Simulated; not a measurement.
# ZrO2: strong compression, part 2 of 2

Aim: compress ZrO2 (fluorite type) step by step, far beyond the usual range, and follow pressure and electronic structure. The runs shown use PAW. Its runs: cell relaxed at zero pressure (PAW); volume scaled by 1 (PAW); volume scaled by 0.94 (PAW); volume scaled by 0.88 (PAW); volume scaled by 0.8 (PAW); volume scaled by 0.72 (PAW and PAW (source dft)); volume scaled by 0.62 (PAW and PAW (source dft)).

DFT PBEsol; a cell built from a prototype (fluorite type), not taken from measurement. Earlier steps stand in the parts before.

### Step 7. Volume scaled by 0.8, PAW

Contents of input.yaml:

```yaml
crystal:
  lattice:
    - [0.0, 2.3503825463, 2.3503825463]
    - [2.3503825463, 0.0, 2.3503825463]
    - [2.3503825463, 2.3503825463, 0.0]
  atoms:
    - { symbol: Zr, position: [0.0, 0.0, 0.0] }
    - { symbol: O, position: [0.25, 0.25, 0.25] }
    - { symbol: O, position: [0.75, 0.75, 0.75] }
kpoints:
  mp_grid: { grid: [11, 11, 11] }
scf:
  occupations: { method: fermi_dirac, width: 0.05 }
hamiltonian:
  xc: pbesol
  pseudopotentials: { kind: paw }
output:
  forces: true
  stress: true
  eigenvalues: true
  populations: true
  write_density: true
  write_potential: true
  elf: true
  volumetric_format: npy
```

Command:

```sh
dft run input.yaml --threads 1 --pin off --max-ram 3072MiB --backend cpu --events-out ev --progress --plain --runs-dir out
```

The log of the run (excerpt; [...] marks lines left out):

```text
[...]
Pseudopotentials: kind: paw
Pseudopotential: Zr, paw, valence charge 12, recommended cutoff 420 eV (normal)
Pseudopotential: O, paw, valence charge 6, recommended cutoff 420 eV (normal)
Functional definition: PBEsol
[...]
Crystal: 3 atoms, lattice volume = 25.968 Å³
Basis set: ecut = 420 eV, 531 PW (Γ), exchange–correlation on 48×48×48 points (8 copies of the dense FFT grid, shifted against one another)
[...]
       -0.000000       0.000000      90.528701
  P = ⅓ Tr σ = 90.5287 GPa (905.287 kbar)
--- Band table (eV; the first three rows and the last of 56) ---
  k-point 0: bands = ["-30.6086", "-8.4419", "-8.4419", "-8.4419", "-2.9401", "0.5345", "9.4859", "9.4859", "9.4859", "15.6990", "15.6990", "15.6990", "20.1942", "20.1942", "24.5014", "28.9507"]
[...]
--- Löwdin populations: 3 sites ---
  site symbol       q [e]
     0     Zr     10.7367
     1      O      6.5780
     2      O      6.5780
  spilling = 0.004472 (of n_electrons = 24.000000)
```

Wall time 3.7 s (1 thread of AMD EPYC (Zen 3), shared host); peak memory 0.34 GiB.

This run gives: pressure 90.53 GPa; gap on the k mesh 3.90 eV (an odd mesh misses the zone boundary).

The fields are shown in the conventional cell of this run's space group, carried over from its grid by interpolation.

Density in a lattice plane of the grid's cell (edges 4.70 and 4.70 Å, at 0.250 of the third edge), which holds O.

Ten even steps from ' ' (0.20 e/Å³) to '@' (7.53 e/Å³):
```
                                                
          ......                  ......        
      ..::======::..          ..::======::..    
      ::==##%%##==::          ::==##%%##==::    
      ::**@@@@@@**::          ::**@@@@@@**::    
      ::==##%%##==::          ::==##%%##==::    
      ..::======::..          ..::======::..    
          ......                  ......        
                                                
                                                
                                                
          ......                  ......        
      ..::======::..          ..::======::..    
      ::==##%%##==::          ::==##%%##==::    
      ::**@@@@@@**::          ::**@@@@@@**::    
      ::==##%%##==::          ::==##%%##==::    
      ..::======::..          ..::======::..    
          ......                  ......        
                                                
                                                
```
Columns run along the first of these edges and rows up along the second, over one cell in 24 and 20 even steps from the bottom left corner. Atoms in the plane (fractional): O at (0.25, 0.25), O at (0.75, 0.75), O at (0.25, 0.75), O at (0.75, 0.25).

ELF in the same plane.

Ten even steps from '0' (0.05) to '9' (0.82):
```
000123432100000123432100
002578887520002578987520
015899999851015899999851
027997579972027997579972
038984148983038984148983
027997579972027997579972
015899999851015899999851
002578987520002578887520
000123432100000123432100
000000000000000000000000
000123432100000123432100
002578987520002578887520
015899999851015899999851
027997579972027997579972
038984148983038984148983
027997579972027997579972
015899999851015899999851
002578887520002578987520
000123432100000123432100
000000000000000000000000
```
Columns run along the first of these edges and rows up along the second, over one cell in 24 and 20 even steps from the bottom left corner. Atoms in the plane (fractional): O at (0.25, 0.25), O at (0.75, 0.75), O at (0.25, 0.75), O at (0.75, 0.25).

Both are smooth fields of the valence electrons: close to the nuclei they are not physical.

The highest ELF values outside the cores: 0.82 in the shell around O, 0.6 Å from O.

### Step 8. Volume scaled by 0.72, PAW

Changes to input.yaml since step 7:

```diff
@@ -2,5 +2,5 @@
   lattice:
-    - [0.0, 2.3503825463, 2.3503825463]
-    - [2.3503825463, 0.0, 2.3503825463]
-    - [2.3503825463, 2.3503825463, 0.0]
+    - [0.0, 2.2692693982, 2.2692693982]
+    - [2.2692693982, 0.0, 2.2692693982]
+    - [2.2692693982, 2.2692693982, 0.0]
   atoms:
@@ -21,5 +21 @@
   populations: true
-  write_density: true
-  write_potential: true
-  elf: true
-  volumetric_format: npy
```

Command:

```sh
dft run input.yaml --threads 1 --pin off --max-ram 3072MiB --backend cpu --events-out ev --progress --plain --runs-dir out
```

The log of the run (excerpt; [...] marks lines left out):

```text
[...]
[... 4 set-up lines as earlier in the session ...]
[...]
Crystal: 3 atoms, lattice volume = 23.372 Å³
Basis set: ecut = 420 eV, 459 PW (Γ), exchange–correlation on 48×48×48 points (8 copies of the dense FFT grid, shifted against one another)
[...]
  P = ⅓ Tr σ = 165.2801 GPa (1652.801 kbar)
--- Band table (eV; the first three rows and the last of 56) ---
  k-point 0: bands = ["-28.0927", "-5.8338", "-5.8338", "-5.8338", "-1.1580", "2.6160", "10.8822", "10.8822", "10.8822", "17.8546", "17.8546", "17.8546", "22.6066", "22.6066", "27.5094", "32.8179"]
[...]
--- Löwdin populations: 3 sites ---
  site symbol       q [e]
     0     Zr     10.8323
     1      O      6.5268
     2      O      6.5268
  spilling = 0.004754 (of n_electrons = 24.000000)
```

Wall time 3.1 s (1 thread of AMD EPYC (Zen 3), shared host); peak memory 0.33 GiB.

Result: pressure 165.28 GPa; gap on the k mesh 4.12 eV (an odd mesh misses the zone boundary).

### Step 9. Volume scaled by 0.72, PAW (source dft)

Changes to input.yaml since step 8:

```diff
@@ -15,3 +15,3 @@
   xc: pbesol
-  pseudopotentials: { kind: paw }
+  pseudopotentials: { kind: paw, source: dft }
 output:
@@ -20,2 +20,5 @@
   eigenvalues: true
-  populations: true
+  write_density: true
+  write_potential: true
+  elf: true
+  volumetric_format: npy
```

Command:

```sh
dft run input.yaml --threads 1 --pin off --max-ram 3072MiB --backend cpu --events-out ev --progress --plain --runs-dir out
```

The log of the run (excerpt; [...] marks lines left out):

```text
[...]
[... 2 set-up lines as earlier in the session ...]
Pseudopotential: O, paw, valence charge 6, recommended cutoff 930 eV (normal)
[... 1 set-up line as earlier in the session ...]
[...]
Crystal: 3 atoms, lattice volume = 23.372 Å³
Basis set: ecut = 930 eV, 1459 PW (Γ), exchange–correlation on 72×72×72 points (8 copies of the dense FFT grid, shifted against one another)
[...]
--- Stress (GPa, compression-positive) ---
      165.129078       0.000000      -0.000000
        0.000000     165.129078       0.000000
        0.000000      -0.000000     165.129078
  P = ⅓ Tr σ = 165.1291 GPa (1651.291 kbar)
--- Band table (eV; the first three rows and the last of 56) ---
  k-point 0: bands = ["-28.2289", "-5.9719", "-5.9719", "-5.9719", "-1.2999", "2.4725", "10.7402", "10.7402", "10.7402", "17.7101", "17.7101", "17.7101", "22.4577", "22.4577", "27.3681", "32.6765"]
[...]
```

Run time: 8.9 s. Hardware: 1 thread of AMD EPYC (Zen 3), shared host; peak memory 0.38 GiB.

This run gives: pressure 165.13 GPa; gap on the k mesh 4.11 eV (an odd mesh misses the zone boundary).

The fields are shown in the conventional cell of this run's space group, carried over from its grid by interpolation.

Density in a lattice plane of the grid's cell (edges 4.54 and 4.54 Å, at 0.250 of the third edge), which holds O.

Ten even steps from ' ' (0.25 e/Å³) to '@' (7.16 e/Å³):
```
                                                
        ..........              ..........      
      ..::==++==::..          ..::==++==::..    
      ::++%%@@%%++::          ::++%%@@%%++::    
    ..--**@@@@@@##--..      ..--##@@@@@@**--..  
      ::++%%@@%%++::          ::++%%@@%%++::    
      ..::==++==::..          ..::==++==::..    
        ..........              ..........      
                                                
                                                
                                                
        ..........              ..........      
      ..::==++==::..          ..::==++==::..    
      ::++%%@@%%++::          ::++%%@@%%++::    
    ..--##@@@@@@**--..      ..--**@@@@@@##--..  
      ::++%%@@%%++::          ::++%%@@%%++::    
      ..::==++==::..          ..::==++==::..    
        ..........              ..........      
                                                
                                                
```
Columns run along the first of these edges and rows up along the second, over one cell in 24 and 20 even steps from the bottom left corner. Atoms in the plane (fractional): O at (0.25, 0.25), O at (0.75, 0.75), O at (0.25, 0.75), O at (0.75, 0.25).

ELF in the same plane.

Ten even steps from '0' (0.02) to '9' (0.83):
```
000134443100000134443100
002578887520002578987520
015899999851015899999851
127996469972127996469972
138983039983138993038983
127996469972127996469972
015899999851015899999851
002578987520002578887520
000134443100000134443100
000001110000000001110000
000134443100000134443100
002578987520002578887520
015899999851015899999851
127996469972127996469972
138993038983138983039983
127996469972127996469972
015899999851015899999851
002578887520002578987520
000134443100000134443100
000001110000000001110000
```
Columns run along the first of these edges and rows up along the second, over one cell in 24 and 20 even steps from the bottom left corner. Atoms in the plane (fractional): O at (0.25, 0.25), O at (0.75, 0.75), O at (0.25, 0.75), O at (0.75, 0.25).

Both are smooth fields of the valence electrons: close to the nuclei they are not physical.

Maxima of ELF outside the ion cores: 0.84 in the shell around O, 0.6 Å from O.

### Step 10. Volume scaled by 0.62, PAW

Contents of input.yaml:

```yaml
crystal:
  lattice:
    - [0.0, 2.1589327823, 2.1589327823]
    - [2.1589327823, 0.0, 2.1589327823]
    - [2.1589327823, 2.1589327823, 0.0]
  atoms:
    - { symbol: Zr, position: [0.0, 0.0, 0.0] }
    - { symbol: O, position: [0.25, 0.25, 0.25] }
    - { symbol: O, position: [0.75, 0.75, 0.75] }
kpoints:
  mp_grid: { grid: [11, 11, 11] }
  band_path:
    path:
      - [0.0, 0.0, 0.0]
      - [0.5, 0.0, 0.5]
      - [0.625, 0.25, 0.625]
      - [0.375, 0.375, 0.75]
      - [0.0, 0.0, 0.0]
      - [0.5, 0.5, 0.5]
      - [0.5, 0.25, 0.75]
      - [0.5, 0.0, 0.5]
    npoints: 8
scf:
  occupations: { method: fermi_dirac, width: 0.05 }
hamiltonian:
  xc: pbesol
  pseudopotentials: { kind: paw }
output:
  forces: true
  stress: true
  eigenvalues: true
  populations: true
  dos: { projected: true, de: 0.2, e_range: [-14, 8] }
  write_density: true
  write_potential: true
  elf: true
  volumetric_format: npy
```

Command:

```sh
dft run input.yaml --threads 1 --pin off --max-ram 3072MiB --backend cpu --events-out ev --progress --plain --runs-dir out
```

The log of the run:

```text
[... 7 set-up lines as earlier in the session ...]
Crystal: 3 atoms, lattice volume = 20.126 Å³
Basis set: ecut = 420 eV, 411 PW (Γ), exchange–correlation on 48×48×48 points (8 copies of the dense FFT grid, shifted against one another)
Bands: 16, of which v1, the nominal top of the filled ones, is band 12 counted from 1 (11 counted from 0)
[... 1 set-up line as earlier in the session ...]
Space group: Fm-3m (ITA 225), of the structure as read, at distance tolerance 2.7e-5 Å
k-points: 56 of 1331
[... 10 set-up lines as earlier in the session ...]
SCF iter   1: F=—  HF=-5247.314426 eV  |F-HF|=—  |Δ(HF+E_count)|=         —  Δρ=2.92e-2  dr2=1.06e-1  ethr=1.77e-3  ⟨swp⟩=5.7  Hψ=4851  notcnv=0
preconditioner: auto → none  [insulator: Δε(μ)=4.074 eV  Ē_g=21.246 eV  σ=0.050 eV  W_gap=1.00  n_scr=8 (ndim 8)  ℏωp=38.8 eV  f_vac=0.000  D(μ)=0.00/eV (n_scr^D=0)  ε∞_Penn≈4.3]
SCF iter   2: F=—  HF=-5247.285753 eV  |F-HF|=—  |Δ(HF+E_count)|=   2.87e-2  Δρ=9.09e-3  dr2=1.03e-2  ethr=4.42e-4  ⟨swp⟩=2.2  Hψ=1903  notcnv=0
SCF iter   3: F=—  HF=-5247.282367 eV  |F-HF|=—  |Δ(HF+E_count)|=   3.39e-3  Δρ=3.17e-3  dr2=8.76e-4  ethr=4.28e-5  ⟨swp⟩=2.1  Hψ=1566  notcnv=0
SCF iter   4: F=—  HF=-5247.282298 eV  |F-HF|=—  |Δ(HF+E_count)|=   6.92e-5  Δρ=8.60e-4  dr2=4.95e-5  ethr=3.65e-6  ⟨swp⟩=2.5  Hψ=1545  notcnv=0
SCF iter   5: F=—  HF=-5247.282371 eV  |F-HF|=—  |Δ(HF+E_count)|=   7.30e-5  Δρ=1.00e-4  dr2=9.21e-7  ethr=2.06e-7  ⟨swp⟩=2.4  Hψ=1193  notcnv=0
SCF iter   6: F=-5247.282371 eV  HF=-5247.282371 eV  |F-HF|=4.91e-9  |Δ(HF+E_count)|=   9.22e-8  Δρ=7.16e-6  dr2=4.70e-9  ethr=4.17e-10  ⟨swp⟩=10.5  Hψ=6929  notcnv=0
SCF 1 converged in 6 iterations: F = -5247.282371 eV  dr2 = 4.70e-9
NSCF: frozen V_eff on 57 k-points
SCF converged after 6 iterations
Free energy (F): -5247.282371 eV
Harris-Foulkes:  -5247.282371 eV  (|F-HF|=4.91e-9)
Internal energy: -5247.282371 eV  (E = F + TS)
E sigma→0 (E₀):  -5247.282371 eV
Fermi energy:    24.249749 eV
--- Per-component energies (eV) ---
  E_band       = 168.412136
  E_kinetic    = 752.470390
  E_local      = -749.376170  (includes V_loc(G=0)·N_el)
  E_nonlocal   = 176.873076
  E_hartree    = 273.871161
  E_xc         = -324.526297
  E_vxc        = -401.700721  (∫ρ·V_xc dr)
  E_paw        = -3209.571072  (= ΣΔE_a)
  E_vpaw       = -157.602149  (= ΣTr[D̂ρ^β])
  E_aug_tail   = 0.005277  (compensation charges beyond the density's cutoff)
  E_ewald      = -2167.265034
  E_core_change = 0.236296  (= ΣΔE_core)
  E_smearing   = -0.000000  (= −TS)
  E_closure    = -0.000000  (closes the sum)
  Σ components = -5247.282371   (vs F -5247.282371, Δ=0.00e0)
--- Forces (eV/Å), atoms counted from 1 ---
  atom   1  Zr    -0.00000000     0.00000000    -0.00000000
  atom   2  O      0.00000000    -0.00000000    -0.00000000
  atom   3  O     -0.00000000     0.00000000     0.00000000
  max |Σ_I F_I| component: 1.39e-17 eV/Å
--- Stress (GPa, compression-positive) ---
      324.924397       0.000000      -0.000000
        0.000000     324.924397       0.000000
       -0.000000      -0.000000     324.924397
  P = ⅓ Tr σ = 324.9244 GPa (3249.244 kbar)
--- Band table (eV; the first three rows and the last of 56) ---
  k-point 0: bands = ["-24.4263", "-1.8613", "-1.8613", "-1.8613", "1.9357", "5.9235", "13.0725", "13.0725", "13.0725", "21.2482", "21.2482", "21.2482", "26.3285", "26.3285", "32.1308", "38.9418"]
  k-point 1: bands = ["-24.3859", "-2.4694", "-1.9027", "-1.9027", "2.5407", "5.6281", "13.2324", "13.2324", "13.7073", "20.9341", "20.9341", "21.0551", "26.7807", "26.7807", "32.3683", "37.9555"]
  k-point 2: bands = ["-24.2755", "-3.6331", "-2.0110", "-2.0110", "3.3898", "5.3812", "13.6454", "13.6454", "15.1838", "20.3591", "20.3591", "20.6189", "27.6820", "27.6820", "32.4374", "36.9922"]
  k-point 55: bands = ["-23.7068", "-5.2585", "-4.9187", "-3.1018", "5.6423", "6.4782", "15.0004", "15.8385", "18.7721", "19.1321", "20.3172", "21.5226", "28.7040", "29.3780", "33.6079", "33.7070"]
--- Löwdin populations: 3 sites ---
  site symbol       q [e]
     0     Zr     10.9795
     1      O      6.4446
     2      O      6.4446
  spilling = 0.005471 (of n_electrons = 24.000000)
```

Run time: 4.1 s. Hardware: 1 thread of AMD EPYC (Zen 3), shared host; peak memory 0.33 GiB.

Read from it: pressure 324.92 GPa; gap 4.24 eV, indirect from K–Γ to Γ.

At the corners of the path (eV, zero at the valence-band top):

| point | band 9 | band 10 | band 11 | band 12 | band 13 | band 14 | band 15 |
| --- | --- | --- | --- | --- | --- | --- | --- |
| Γ | -9.01 | -0.84 | -0.84 | -0.84 | 4.24 | 4.24 | 10.04 |
| X | -3.17 | -2.50 | -2.50 | -0.06 | 5.66 | 7.46 | 11.57 |
| U | -3.84 | -3.61 | -1.29 | -0.62 | 6.01 | 7.59 | 11.57 |
| K | -3.84 | -3.61 | -1.29 | -0.62 | 6.01 | 7.59 | 11.57 |
| Γ | -9.01 | -0.84 | -0.84 | -0.84 | 4.24 | 4.24 | 10.04 |
| L | -3.23 | -2.68 | -1.68 | -1.68 | 5.73 | 5.73 | 10.09 |
| W | -2.84 | -2.84 | -2.24 | -0.47 | 6.80 | 7.23 | 11.50 |
| X | -3.17 | -2.50 | -2.50 | -0.06 | 5.66 | 7.46 | 11.57 |

States per cell in windows of 1 eV (zero at the valence-band top; grid of 0.20 eV, so sharp peaks spill over the borders):

| from | to | total | O 2p | Zr 4d |
| --- | --- | --- | --- | --- |
| -10 | -9 | 0.04 | 0.02 | 0.01 |
| -9 | -8 | 0.52 | 0.30 | 0.18 |
| -8 | -7 | 1.86 | 1.10 | 0.60 |
| -7 | -6 | 0.94 | 0.59 | 0.28 |
| -6 | -5 | 1.08 | 0.75 | 0.21 |
| -5 | -4 | 1.38 | 1.04 | 0.18 |
| -4 | -3 | 1.06 | 0.81 | 0.13 |
| -3 | -2 | 1.66 | 1.35 | 0.15 |
| -2 | -1 | 1.78 | 1.53 | 0.12 |
| -1 | 0 | 1.69 | 1.53 | 0.05 |
| 0 | 1 | 0.00 | 0.00 | 0.00 |
| 1 | 2 | 0.00 | 0.00 | 0.00 |
| 2 | 3 | 0.00 | 0.00 | 0.00 |
| 3 | 4 | 0.00 | 0.00 | 0.00 |
| 4 | 5 | 0.07 | 0.00 | 0.06 |
| 5 | 6 | 1.46 | 0.17 | 1.21 |
| 6 | 7 | 1.68 | 0.36 | 1.25 |
| 7 | 8 | 0.79 | 0.11 | 0.66 |

The fields are shown in the conventional cell of this run's space group, carried over from its grid by interpolation.

Density in a lattice plane of the grid's cell (edges 4.32 and 4.32 Å, at 0.250 of the third edge), which holds O.

Ten even steps from '0' (0.38 e/Å³) to '9' (7.46 e/Å³):
```
000000000000000000000000
000011111000000011111000
000134543100000134543100
000257875200000257875200
001369996310001369996310
000257875200000257875200
000134543100000134543100
000011111000000011111000
000000000000000000000000
000000000000000000000000
000000000000000000000000
000011111000000011111000
000134543100000134543100
000257875200000257875200
001369996310001369996310
000257875200000257875200
000134543100000134543100
000011111000000011111000
000000000000000000000000
000000000000000000000000
```
Columns run along the first of these edges and rows up along the second, over one cell in 24 and 20 even steps from the bottom left corner. Atoms in the plane (fractional): O at (0.25, 0.25), O at (0.75, 0.75), O at (0.25, 0.75), O at (0.75, 0.25).

ELF in the same plane.

Values, 12 rows by 12 columns:
```
0.10 0.20 0.54 0.67 0.53 0.20 0.10 0.20 0.53 0.67 0.53 0.20
0.10 0.53 0.78 0.69 0.78 0.53 0.10 0.54 0.78 0.69 0.78 0.53
0.12 0.67 0.69 0.36 0.69 0.67 0.12 0.67 0.69 0.36 0.69 0.67
0.10 0.53 0.78 0.69 0.78 0.54 0.10 0.53 0.78 0.69 0.78 0.53
0.10 0.20 0.53 0.67 0.53 0.20 0.10 0.20 0.53 0.67 0.54 0.20
0.16 0.10 0.10 0.12 0.10 0.10 0.16 0.10 0.10 0.12 0.10 0.10
0.10 0.20 0.53 0.67 0.53 0.20 0.10 0.20 0.54 0.67 0.53 0.20
0.10 0.54 0.78 0.69 0.78 0.53 0.10 0.53 0.78 0.69 0.78 0.53
0.12 0.67 0.69 0.36 0.69 0.67 0.12 0.67 0.69 0.36 0.69 0.67
0.10 0.53 0.78 0.69 0.78 0.53 0.10 0.53 0.78 0.69 0.78 0.54
0.10 0.20 0.53 0.67 0.54 0.20 0.10 0.20 0.53 0.67 0.53 0.20
0.16 0.10 0.10 0.12 0.10 0.10 0.16 0.10 0.10 0.12 0.10 0.10
```
Columns run along the first of these edges and rows up along the second, over one cell in 12 and 12 even steps from the bottom left corner. Atoms in the plane (fractional): O at (0.25, 0.25), O at (0.75, 0.75), O at (0.25, 0.75), O at (0.75, 0.25).

Both are smooth fields of the valence electrons: close to the nuclei they are not physical.

The highest ELF values outside the cores: 0.82 beside O, off the lines to its neighbours, 0.6 Å from O.

### Step 11. Volume scaled by 0.62, PAW (source dft)

Contents of input.yaml:

```yaml
crystal:
  lattice:
    - [0.0, 2.1589327823, 2.1589327823]
    - [2.1589327823, 0.0, 2.1589327823]
    - [2.1589327823, 2.1589327823, 0.0]
  atoms:
    - { symbol: Zr, position: [0.0, 0.0, 0.0] }
    - { symbol: O, position: [0.25, 0.25, 0.25] }
    - { symbol: O, position: [0.75, 0.75, 0.75] }
kpoints:
  mp_grid: { grid: [11, 11, 11] }
scf:
  occupations: { method: fermi_dirac, width: 0.05 }
hamiltonian:
  xc: pbesol
  pseudopotentials: { kind: paw, source: dft }
output:
  forces: true
  stress: true
  eigenvalues: true
```

Command:

```sh
dft run input.yaml --threads 1 --pin off --max-ram 3072MiB --backend cpu --events-out ev --progress --plain --runs-dir out
```

The log of the run (excerpt; [...] marks lines left out):

```text
[...]
[... 4 set-up lines as earlier in the session ...]
[...]
Crystal: 3 atoms, lattice volume = 20.126 Å³
Basis set: ecut = 930 eV, 1291 PW (Γ), exchange–correlation on 72×72×72 points (8 copies of the dense FFT grid, shifted against one another)
[...]
--- Stress (GPa, compression-positive) ---
      324.790737       0.000000       0.000000
       -0.000000     324.790737       0.000000
       -0.000000       0.000000     324.790737
  P = ⅓ Tr σ = 324.7907 GPa (3247.907 kbar)
--- Band table (eV; the first three rows and the last of 56) ---
  k-point 0: bands = ["-24.5933", "-2.0329", "-2.0329", "-2.0329", "1.7611", "5.7478", "12.9000", "12.9000", "12.9000", "21.0693", "21.0693", "21.0693", "26.1433", "26.1433", "31.9588", "38.7688"]
[...]
```

Run time: 7.8 s. Hardware: 1 thread of AMD EPYC (Zen 3), shared host; peak memory 0.37 GiB.

Result: pressure 324.79 GPa; gap on the k mesh 4.32 eV (an odd mesh misses the zone boundary).

### Step 12. The series in one table

| method | volume over the first | volume (Å³/atom) | pressure (GPa) | gap on the k mesh (eV) | SCF cycles, by the record's count |
| --- | --- | --- | --- | --- | --- |
| PAW | 1 | 10.820 | 0.05 | 3.36 | 6 |
| PAW | 0.94 | 10.171 | 18.02 | 3.52 | 6 |
| PAW | 0.88 | 9.522 | 42.62 | 3.69 | 6 |
| PAW | 0.8 | 8.656 | 90.53 | 3.90 | 6 |
| PAW | 0.72 | 7.791 | 165.28 | 4.12 | 6 |
| PAW | 0.62 | 6.709 | 324.92 | 4.32 | 6 |
| PAW (source dft) | 0.72 | 7.791 | 165.13 | 4.11 | 8 |
| PAW (source dft) | 0.62 | 6.709 | 324.79 | 4.32 | 8 |

### Step 13. Results

This closing draws on all 2 parts.

```
                                  quantity      value
        PAW pressure at 0.62 of the volume  324.9 GPa
fitted bulk modulus at zero pressure (PAW)    258 GPa
                   its pressure derivative       4.03
```

In words: At 0.62 of the starting volume PAW gives 325 GPa. One third-order Birch-Murnaghan curve follows these points (B₀ = 258 GPa, B′ = 4.03, misfit at most 0.39 GPa). A fit over so wide a range leans to the high pressures, so B₀ can be off by several per cent. The gap goes from 3.33 to 4.24 eV. No all-electron run checks these rows here, and frozen cores can fail under such compression. The ions are at rest, and the electrons smeared by 0.05 eV.

The gaps are Kohn-Sham values of a semilocal functional, not quasiparticle or optical gaps. Such gaps usually fall short of the measured ones.
